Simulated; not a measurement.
Elements on the sites of an ideal wurtzite lattice, at a guessed lattice constant:

```yaml
crystal:
  lattice:
    - [5.81756, 3.35877, 0.00000]
    - [0.00000, 6.71754, 6.28297]
    - [5.81756, -3.35877, 6.28297]
  atoms:
    - { symbol: N, position: [0.47767, 0.85567, 0.52233] }
    - { symbol: N, position: [0.89433, 0.43900, 0.43900] }
    - { symbol: N, position: [0.89433, 0.77233, 0.10567] }
    - { symbol: N, position: [0.89433, 0.10567, 0.77233] }
    - { symbol: N, position: [0.39433, 0.60567, 0.27233] }
    - { symbol: N, position: [0.39433, 0.27233, 0.60567] }
    - { symbol: O, position: [0.97767, 0.35567, 0.02233] }
    - { symbol: O, position: [0.97767, 0.68900, 0.68900] }
    - { symbol: O, position: [0.97767, 0.02233, 0.35567] }
    - { symbol: O, position: [0.47767, 0.52233, 0.85567] }
    - { symbol: O, position: [0.47767, 0.18900, 0.18900] }
    - { symbol: O, position: [0.39433, 0.93900, 0.93900] }
    - { symbol: Zr, position: [0.16667, 0.16667, 0.83333] }
    - { symbol: Zr, position: [0.16667, 0.50000, 0.50000] }
    - { symbol: Zr, position: [0.16667, 0.83333, 0.16667] }
    - { symbol: Zr, position: [0.66667, 0.33333, 0.66667] }
    - { symbol: Zr, position: [0.66667, 0.66667, 0.33333] }
    - { symbol: Zr, position: [0.66667, 0.00000, 0.00000] }
    - { symbol: Zr, position: [0.08333, 0.25000, 0.25000] }
    - { symbol: Zr, position: [0.08333, 0.58333, 0.91667] }
    - { symbol: Zr, position: [0.58333, 0.75000, 0.75000] }
    - { symbol: Zr, position: [0.58333, 0.08333, 0.41667] }
    - { symbol: Sn, position: [0.08333, 0.91667, 0.58333] }
    - { symbol: Sn, position: [0.58333, 0.41667, 0.08333] }
```

Cell and atoms were relaxed without symmetry on coarser meshes and computed once more. The calculation used DFT PBE, scalar-relativistic, plane waves, PAW.

Plane waves to 420 eV, a k mesh through Γ of 7×4×5 on the computed 24-atom cell and Gaussian smearing (0.10 eV); no spin polarisation.

The relaxation ran on 2×2×2 (shifted) and then 4×3×3 k points with a smearing of 0.1 eV, from sites shaken by 0.02 Å.

Question: What does the relaxation give?

Answer: A volume of 15.39 Å³/atom and no gap on the mesh. It lies 1.83 eV/atom below the elements' standard states (static lattices, no corrections for gases). The atoms leave their sites by 0.74 Å (root mean square) and 1.45 Å at most, and the cell stretches by up to 7.3 % at fixed volume, so the lattice hasn't survived.

```yaml
crystal:
  lattice:
    - [5.18876, 3.25705, 0.13340]
    - [0.41919, 6.03745, 5.86207]
    - [5.16046, -2.95783, 6.18397]
  atoms:
    - { symbol: N, position: [0.73758, 0.79217, 0.50741] }
    - { symbol: N, position: [0.89203, 0.44743, 0.41907] }
    - { symbol: N, position: [0.91150, 0.77577, 0.10510] }
    - { symbol: N, position: [0.82206, 0.17131, 0.82116] }
    - { symbol: N, position: [0.33715, 0.66032, 0.33966] }
    - { symbol: N, position: [0.36577, 0.27264, 0.59781] }
    - { symbol: O, position: [0.23075, 0.29589, 0.99939] }
    - { symbol: O, position: [0.94350, 0.52215, 0.76880] }
    - { symbol: O, position: [0.94465, 0.05954, 0.22506] }
    - { symbol: O, position: [0.45644, 0.54957, 0.74408] }
    - { symbol: O, position: [0.44889, 0.02127, 0.24694] }
    - { symbol: O, position: [0.37067, 0.97380, 0.90990] }
    - { symbol: Zr, position: [0.11964, 0.23009, 0.82556] }
    - { symbol: Zr, position: [0.09301, 0.53973, 0.50287] }
    - { symbol: Zr, position: [0.19402, 0.82751, 0.13205] }
    - { symbol: Zr, position: [0.65659, 0.33290, 0.61810] }
    - { symbol: Zr, position: [0.65116, 0.71704, 0.32511] }
    - { symbol: Zr, position: [0.63538, 0.01128, 0.98952] }
    - { symbol: Zr, position: [0.06209, 0.24182, 0.26809] }
    - { symbol: Zr, position: [0.09673, 0.60093, 0.92511] }
    - { symbol: Zr, position: [0.57157, 0.73979, 0.77356] }
    - { symbol: Zr, position: [0.60773, 0.08355, 0.42105] }
    - { symbol: Sn, position: [0.05212, 0.95082, 0.63990] }
    - { symbol: Sn, position: [0.55691, 0.44881, 0.15217] }
```

Cost: 2 runs of about 11 core-minutes in all (earlier runs that led there not counted), on AMD EPYC 9R45 (Zen 5) (shared hosts).